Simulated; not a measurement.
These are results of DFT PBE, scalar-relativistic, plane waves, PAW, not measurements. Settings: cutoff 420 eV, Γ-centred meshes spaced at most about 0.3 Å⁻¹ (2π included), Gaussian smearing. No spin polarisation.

These are static total energies at zero pressure.

Two forms of Mg2CdS3 were relaxed alike.

A.

Space group P-3m1 (No. 164). a = 3.764 Å, b = 3.764 Å, c = 9.234 Å, α = 90.00°, β = 90.00°, γ = 120.00°
| atom | site | symmetry | x | y | z |
| --- | --- | --- | --- | --- | --- |
| Mg | 2d | 3m. | 0.3333 | 0.6667 | 0.6620 |
| Cd | 1a | -3m. | 0.0000 | 0.0000 | 0.0000 |
| S | 2d | 3m. | 0.6667 | 0.3333 | 0.8221 |
| S | 1b | -3m. | 0.0000 | 0.0000 | 0.5000 |

B.

Space group R3m:H (No. 160). a = 3.843 Å, b = 3.843 Å, c = 28.991 Å, α = 90.00°, β = 90.00°, γ = 120.00°
```
atom  site  symmetry       x       y       z
  Mg    3a        3m  0.0000  0.0000  0.1506
  Mg    3a        3m  0.3333  0.6667  0.0467
  Cd    3a        3m  0.6667  0.3333  0.2575
   S    3a        3m  0.6667  0.3333  0.1073
   S    3a        3m  0.3333  0.6667  0.2096
   S    3a        3m  0.0000  0.0000  0.0078
```

Question: Which is lower in energy, and by how much?

Answer: A is lower, by 21 meV/atom. A has Mg and Cd ordered on rock salt sites, space group P-3m1 (No. 164), 18.9 Å³/atom and a gap of 1.69 eV on its mesh; B has space group R3m (No. 160), 20.6 Å³/atom and a gap of 1.79 eV. Counting S atoms around Cd and Mg (those within 1.25 times the shortest such distance or 1.15 times the sum of covalent radii; a plus sign parts nearer from farther groups), A has Mg 6, Cd 6 and B has Mg 3+3, Cd 4. The denser one is the lower, and pressure would at first widen the difference. In A, Mg has 6 S at 2.63–2.64 Å; around Cd lie 6 S at 2.72 Å; S on a site of symmetry 3m is surrounded by 3 Mg at 2.63 Å and 3 Cd at 2.72 Å; 1 more site not described. In B, around Mg on its first site lie 3 S at 2.55 Å and 3 S at 2.80 Å; Cd has 1 S at 2.42 Å and 3 S at 2.62 Å; S on its first site has 3 Mg at 2.55 Å and 3 Mg at 2.83 Å; 3 more sites not described. Both come from invented guesses. The lowest form computed isn't among them: it has Mg and Cd ordered on wurtzite sites, space group Cmc2_1 (No. 36), 24.0 Å³/atom and lies 57 meV/atom below the best shown.

Kohn–Sham gaps at this level usually fall short of measured ones. Cells relaxed within their symmetry can be saddle points. Some types were kept out of the candidates beforehand, so the set may lack a known form.
